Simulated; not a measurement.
An input:

```yaml
crystal:
  lattice:
    - [0.0, 1.7319612684, 1.7319612684]
    - [1.7319612684, 0.0, 1.7319612684]
    - [1.7319612684, 1.7319612684, 0.0]
  atoms:
    - { symbol: Ni, position: [0.0, 0.0, 0.0], spin: 0.685 }
hamiltonian:
  xc: pbesol
  pseudopotentials:
    kind: paw
    paw:
      Ni: "pseudopotentials/Ni.paw"
basis:
  ecutwfc: 420
  fft_grid_basis: typed
kpoints:
  mp_grid: { grid: [26, 26, 26], shift: [0, 0, 0] }
magnetization:
  spin_polarized: true
scf:
  occupations: { method: fermi_dirac, width: 0.05 }
```

Terminal output

```
Warning: the record states the generating functional pbe (its physics header spells it `PBE`), which answers neither for hamiltonian.xc's functional nor for the pbesol family's — results may be inconsistent (PPs are generated against a specific XC)
Engine: dft, x86_64-unknown-linux-gnu
Pseudopotentials: kind: paw
Pseudopotential: Ni, paw, valence charge 18, recommended cutoff 420 eV (normal) 
Functional definition: PBEsol
  exchange = pbesol_x
  correlation = pbesol_c
Crystal: 1 atoms, lattice volume = 10.391 Å³
Basis set: ecut = 420 eV, 181 PW (Γ)
Bands: 14, of which v1, the nominal top of the filled ones, is band 9 counted from 1 (8 counted from 0)
Symmetry: 48 space group operations
Space group: Fm-3m (ITA 225), of the structure as read, at distance tolerance 2.2e-5 Å
Magnetic group: BNS 225.116 (UNI 1618), of the structure as read, at distance tolerance 2.2e-5 Å
k-points: 511 of 17576
Non-local potential: Ni, projectors of the file, l = 0: 3, l = 1: 2, l = 2: 3, l = 3: 1
PAW form: soft (Blöchl's): semilocal exchange-correlation on the pseudo side does not see the compensation charge
PAW frozen core: Ni, regenerated for the run's functional, and the local potential with it (the file was generated under x = pbe(κ = 0.804, μ = 0.2195149727645171), c = pbe(β = 0.06672455060314922))
PAW one-centre angular grid: Ni, 590 points (default); XC on 64 Gauss nodes
Initial density: superposition of atomic densities (chi_scale 0.1, normalization cell)
Starting moments: Σ|m| = 0.685 μB on 1 of 1 site
Initial wavefunctions: pseudopotential atomic-orbital guess
Functional: x = pbesol(κ = 0.804, μ = 0.12345679012345678), c = pbesol(β = 0.046)
SCF iter   1: F=—  HF=-5804.397132 eV  |F-HF|=—  |Δ(HF+E_count)|=         —  Δρ=1.13e-1 (↑2.85e-2 ↓1.13e-1)  dr2=1.20e0  dr2_m=1.80e-1  M=0.813 μB ∫|m|=0.867 μB  β_m=0.30  ethr=3.10e-3  ⟨swp⟩=5.7  Hψ=75494  notcnv=0
Mixer restart at iter 1: flushing history
SCF iter   2: F=—  HF=-5804.045253 eV  |F-HF|=—  |Δ(HF+E_count)|=   3.52e-1  Δρ=6.22e-2 (↑6.22e-2 ↓2.97e-2)  dr2=4.04e-1  dr2_m=2.99e-2  M=0.723 μB ∫|m|=0.779 μB  β_m=0.26  ethr=3.10e-3  ⟨swp⟩=2.9  Hψ=34590  notcnv=0  defer=358
SCF iter   3: F=—  HF=-5804.262829 eV  |F-HF|=—  |Δ(HF+E_count)|=   2.18e-1  Δρ=2.80e-2 (↑2.80e-2 ↓1.12e-2)  dr2=2.37e-2  dr2_m=2.73e-2  M=0.733 μB ∫|m|=0.792 μB  β_m=0.58  ethr=2.24e-3  ⟨swp⟩=2.5  Hψ=24723  notcnv=0  defer=367
SCF iter   4: F=—  HF=-5804.901450 eV  |F-HF|=—  |Δ(HF+E_count)|=   6.39e-1  Δρ=2.23e-2 (↑1.07e-2 ↓2.23e-2)  dr2=6.35e-2  dr2_m=4.26e-3  M=0.658 μB ∫|m|=0.732 μB  β_m=0.79  ethr=1.32e-4  ⟨swp⟩=2.6  Hψ=30365  notcnv=0  defer=405
SCF iter   5: F=—  HF=-5804.969941 eV  |F-HF|=—  |Δ(HF+E_count)|=   6.85e-2  Δρ=1.73e-2 (↑8.65e-3 ↓1.73e-2)  dr2=3.97e-2  dr2_m=2.13e-3  M=0.630 μB ∫|m|=0.707 μB  β_m=0.90  ethr=1.32e-4  ⟨swp⟩=2.2  Hψ=25097  notcnv=0  defer=429
SCF iter   6: F=—  HF=-5804.980019 eV  |F-HF|=—  |Δ(HF+E_count)|=   1.01e-2  Δρ=1.07e-3 (↑9.86e-4 ↓1.07e-3)  dr2=1.23e-6  dr2_m=1.00e-4  M=0.617 μB ∫|m|=0.695 μB  β_m=0.94  ethr=1.32e-4  ⟨swp⟩=2.1  Hψ=24119  notcnv=0  defer=430
SCF iter   7: F=—  HF=-5804.980017 eV  |F-HF|=—  |Δ(HF+E_count)|=   2.30e-6  Δρ=2.96e-4 (↑2.96e-4 ↓8.66e-5)  dr2=8.06e-6  dr2_m=1.42e-6  M=0.617 μB ∫|m|=0.695 μB  β_m=0.97  ethr=6.82e-9  ⟨swp⟩=3.0  Hψ=30523  notcnv=0  defer=430
SCF iter   8: F=—  HF=-5804.980014 eV  |F-HF|=—  |Δ(HF+E_count)|=   2.56e-6  Δρ=1.12e-4 (↑2.03e-5 ↓1.12e-4)  dr2=8.83e-7  dr2_m=2.97e-7  M=0.617 μB ∫|m|=0.696 μB  β_m=0.93  ethr=6.82e-9  ⟨swp⟩=2.2  Hψ=21525  notcnv=0  defer=430
SCF iter   9: F=—  HF=-5804.980014 eV  |F-HF|=—  |Δ(HF+E_count)|=   1.10e-7  Δρ=2.48e-5 (↑4.53e-6 ↓2.48e-5)  dr2=4.63e-8  dr2_m=1.30e-8  M=0.617 μB ∫|m|=0.696 μB  β_m=0.96  ethr=4.90e-9  ⟨swp⟩=1.7  Hψ=17174  notcnv=0  defer=430
SCF iter  10: F=-5804.980014 eV  HF=-5804.980014 eV  |F-HF|=1.38e-9  |Δ(HF+E_count)|=   3.50e-9  Δρ=4.20e-6 (↑1.34e-6 ↓4.20e-6)  dr2=1.88e-9  dr2_m=2.32e-10  M=0.617 μB ∫|m|=0.696 μB  ethr=2.57e-10  ⟨swp⟩=1.2  Hψ=36683  notcnv=0
SCF 1 converged in 10 iterations: F = -5804.980014 eV  dr2 = 1.88e-9
SCF converged after 10 iterations
Magnetization: 0.6172 μB (9.3086 up, 8.6914 down)
Absolute magnetization: 0.6966 μB (∫|ρ↑−ρ↓|, with the PAW one-centre terms)
Spin contamination: 0.0055 ħ² per cell (⟨S²⟩ above its minimum at these occupations)
Per-site moments (μB) at R_I (Å): [(0.6513694185481009, 1.010362285051428)]
Free energy (F): -5804.980014 eV
Harris-Foulkes:  -5804.980014 eV  (|F-HF|=1.38e-9)
Internal energy: -5804.965899 eV  (E = F + TS)
E sigma→0 (E₀):  -5804.972957 eV
Entropy (-TS):   -0.014116 eV (-14.116 meV/atom)
Fermi energy:    19.072959 eV
--- Per-component energies (eV) ---
  E_band       = -268.618086
  E_kinetic    = 283.209884
  E_local      = -3359.211740  (includes V_loc(G=0)·N_el)
  E_nonlocal   = 635.815392
  E_hartree    = 1401.671727
  E_xc         = -84.895152
  E_vxc        = -109.883152  (∫ρ·V_xc dr)
  E_paw        = -1594.126155  (= ΣΔE_a)
  E_vpaw       = -521.895684  (= ΣTr[D̂ρ^β])
  E_aug_tail   = 0.000485  (compensation charges beyond the density's cutoff)
  E_ewald      = -3087.627628
  E_core_change = 0.197289  (= ΣΔE_core)
  E_smearing   = -0.014116  (= −TS)
  E_closure    = -0.000000  (closes the sum)
  Σ components = -5804.980014   (vs F -5804.980014, Δ=0.00e0)
```

Cost: the run behind this took 17 s (wall time) on one thread (processor not recorded). The program was a development build.
